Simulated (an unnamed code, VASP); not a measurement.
## GePt: VASP beside the unnamed code

```
Ge Pt
1.0
     0.00000    2.55948    2.55948
     2.55948    0.00000    2.55948
     2.55948    2.55948    0.00000
Ge Pt
1 1
Direct
  0.00000 0.00000 0.00000
  0.75000 0.75000 0.75000
```

Change from the starting cell: species swapped into the AgO type (F-43m, No. 216).

Alike in both runs: task relaxation of cell and atoms; functional PBE; k mesh 6 × 6 × 6; occupations gaussian, width 0.1 eV; no spin polarisation.

|  | VASP | unnamed code |
| --- | --- | --- |
| version | VASP 6.6.1 | unnamed code |
| potentials or method | VASP PAW PBE potentials, release 64 (Ge_d, Pt) | scalar-relativistic, plane waves, PAW |
| plane-wave cutoff (eV) | 600 | 420 |
| valence electrons in the cell | 24 | 32 |

The unnamed code gave:

```
gap on the k mesh at the Fermi level, each at its own relaxed structure (eV) : none
relaxed volume (Å³/atom)                                                     : 22.28
relaxed cell length with the largest relative difference (Å)                 : 3.979
energy change over the relaxation (meV/atom)                                 : -747
```

Q: What did VASP give for the same quantities?

A: gap on the k mesh at the Fermi level, each at its own relaxed structure (eV): none; relaxed volume (Å³/atom): 22.32; relaxed cell length with the largest relative difference (Å): 3.982; energy change over the relaxation (meV/atom): -753.

A gap of «none» marks a metal or a gap that the smearing closes. The two sets of potentials don't hold the same shells in valence.

Caveats: the volume moved by over 15 % (VASP). Spin-orbit coupling is left out, which matters for the levels of Pt.

Run times:

- unnamed code: 35 s of wall time on 1 thread of an Intel Xeon at 2.5 GHz (Skylake/Cascade Lake), started by `dft run input.yaml --threads 1 --pin off --max-ram 2560MiB --backend cpu --events-out ev --progress --plain --runs-dir out`.

Each time is that of a single run on a shared host, so it is rough. The unnamed code's time covers its whole relaxation, of 8 steps. The unnamed code was a development build.
